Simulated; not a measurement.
**Structure relaxation of PdAu**

Method: DFT PBE, scalar-relativistic, plane waves, PAW. Cutoff 420 eV, Γ-centred k mesh, Gaussian smearing, no spin polarisation in the final step.

The start puts PdAu on the nickel arsenide structure type (P6_3/mmc, No. 194), with Pd in place of Ni, Au in place of As, at a guessed volume.

```xyz
4
Lattice="3.6961 0.0000 0.0000 -1.8481 3.2009 0.0000 0.0000 0.0000 5.2802" Properties=species:S:1:pos:R:3 pbc="T T T"
Pd    0.0000    0.0000    0.0000
Pd    0.0000    0.0000    2.6401
Au    0.0000    2.1340    1.3200
Au    1.8481    1.0670    3.9601
```

Cell and atoms relax at zero pressure; the relaxation can't lower the symmetry of the start. After a coarse first stage the cell is made exact in the group found at 0.06 Å.

The zero of energy is the elements' standard structures at the same level; no fitted shifts are applied.

Problem. Which crystal results?

Solution. It keeps P6_3/mmc (No. 194). The result has the nickel arsenide (Pd on Ni sites) structure. Conventional cell: a = 4.048 Å, c = 5.525 Å. Pd has 6 Au at 2.71 Å and 2 Pd at 2.76 Å; Au is coordinated by 6 Pd at 2.71 Å.

```
Pd Au
1.0
     4.04841    0.00000    0.00000
    -2.02420    3.50602    0.00000
     0.00000    0.00000    5.52524
Pd Au
2 2
Direct
  0.00000 0.00000 0.00000
  0.00000 0.00000 0.50000
  0.33333 0.66667 0.25000
  0.66667 0.33333 0.75000
```

Problem. What are its volume, energy, density and gap?

Solution. The volume per atom is 19.61 Å³, the density is 12.85 g/cm³ and the energy over the elements is 0.30 eV/atom. The gap on the 12×12×8 mesh is 0 eV (a metal).

The final run used a 12×12×8 mesh on its 4-atom cell and 0.10 eV smearing. For metals, differences of a few meV/atom aren't resolved. Spin–orbit coupling is left out. Symmetry constrained the relaxation, so the result can be a saddle point.

Cost: 3 runs of about 2.1 core-minutes in all, on Intel Xeon Platinum 8259CL (Skylake/Cascade Lake) (shared hosts).